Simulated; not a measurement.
# What settings do to one calculation: chalcopyrite alloy of ZnSiP2 and MgSiP2 (2 of 4 Zn sites exchanged), 16 atoms with displaced atoms

unnamed code (PAW, plane waves), atoms fixed. The base input:

```yaml
crystal:
  lattice:
    - [5.519795, -0.000030, -0.000007]
    - [-0.000030, 5.519795, -0.000007]
    - [-0.000013, -0.000013, 10.285478]
  atoms:
    - { symbol: Mg, position: [0.999663, 0.996374, 0.999248] }
    - { symbol: Mg, position: [0.497271, 0.495056, 0.501588] }
    - { symbol: Zn, position: [0.996172, 0.498677, 0.250425] }
    - { symbol: Zn, position: [0.495403, 0.003449, 0.751754] }
    - { symbol: Si, position: [0.999876, 0.000740, 0.499739] }
    - { symbol: Si, position: [0.502713, 0.000339, 0.248264] }
    - { symbol: Si, position: [0.497949, 0.499649, 0.002529] }
    - { symbol: Si, position: [0.999687, 0.499776, 0.751002] }
    - { symbol: P, position: [0.283659, 0.251251, 0.126278] }
    - { symbol: P, position: [0.221538, 0.248194, 0.625705] }
    - { symbol: P, position: [0.719968, 0.746310, 0.124230] }
    - { symbol: P, position: [0.751190, 0.223088, 0.374856] }
    - { symbol: P, position: [0.254398, 0.775494, 0.376099] }
    - { symbol: P, position: [0.247568, 0.721563, 0.877803] }
    - { symbol: P, position: [0.772481, 0.751708, 0.622926] }
    - { symbol: P, position: [0.747706, 0.279391, 0.875832] }
kpoints:
  mp_grid: { grid: [2, 2, 2], shift: [0.5, 0.5, 0.5] }
hamiltonian:
  xc: pbesol
scf:
  occupations: { method: fermi_dirac, width: 0.01 }
output:
  forces: true
  eigenvalues: true
  stress: true
  populations: true
```

Command:

```sh
dft run in.yaml --threads 7 --pin off --max-ram 13300MiB --runs-dir r --events-out ev --progress --plain
```

It converged in 8 iterations and 2 s of wall time on 7 threads of a Neoverse-V2 processor, on a host shared with other runs; peak host memory 0.88 GiB; largest force component 0.76 eV/Å, pressure 0.95 GPa. The cutoff was the default, 420 eV. The base isn't a converged reference: it has few k points, and its atoms are unrelaxed. Each run below changes the keys shown and caps the iterations.

| run | changed | ending | iterations | free energy less the base (meV per atom) | rms change of forces (eV/Å) | change of pressure (GPa) | wall time (s, shared host) |
| --- | --- | --- | --- | --- | --- | --- | --- |
| 1 | dispersion d3bj, max_iter 50 | converged | 8 | other zero | 0.003 | -2.31 | 1.5 CPU |
| 2 | mixing algorithm anderson, dr2_threshold 1e-09, max_iter 60, k points the Γ point alone | converged | 12 | 199.9 | 0.395 | 0.95 | 0.7 CPU |
| 3 | accuracy high, max_iter 100 | converged | 11 | 0.0 | 0.000 | 0.00 | 1.9 CPU |
| 4 | occupations tetrahedron, dispersion d3bj, max_iter 90 | converged | 7 | other zero | 0.003 | -2.31 | 1.6 CPU |
| 5 | dispersion d3bj, n_extra_bands 60, max_iter 60 | converged | 7 | other zero | 0.003 | -2.31 | 2.4 CPU |
| 6 | xc_grid 1 (2 is the default), initial_magnetization 8, max_iter 60 | converged | 15 | 0.0 | 0.000 | 0.00 | 5.2 CPU |
| 7 | width 0.1 eV, xc rpbe, max_iter 50 | converged | 8 | other zero | 0.071 | 4.24 | 1.7 CPU |
| 8 | ecutwfc 400 eV, max_iter 9 | converged | 8 | 0.4 | 0.000 | 0.00 | 1.6 CPU |
| 9 | ecutrho_ratio 6, max_iter 80 | converged | 8 | 0.0 | 0.000 | 0.00 | 1.7 CPU |
| 10 | max_iter 90, k points a 3×3×3 mesh centred on Γ | converged | 8 | -7.0 | 0.014 | -0.09 | 4.2 CPU |

«Other zero»: another functional, charge or dispersion term moves the zero of energy, so the difference says nothing of accuracy.

Question: Which changes leave the result alone, and which of the same physical model moves the forces most?

Answer: The forces move by under 0.002 eV/Å in runs 3, 6, 8, 9. Run 2 (mixing algorithm anderson, dr2_threshold 1e-09, max_iter 60, k points the Γ point alone) moves them most among the runs with the same functional, charge and dispersion term, by 0.395 eV/Å.
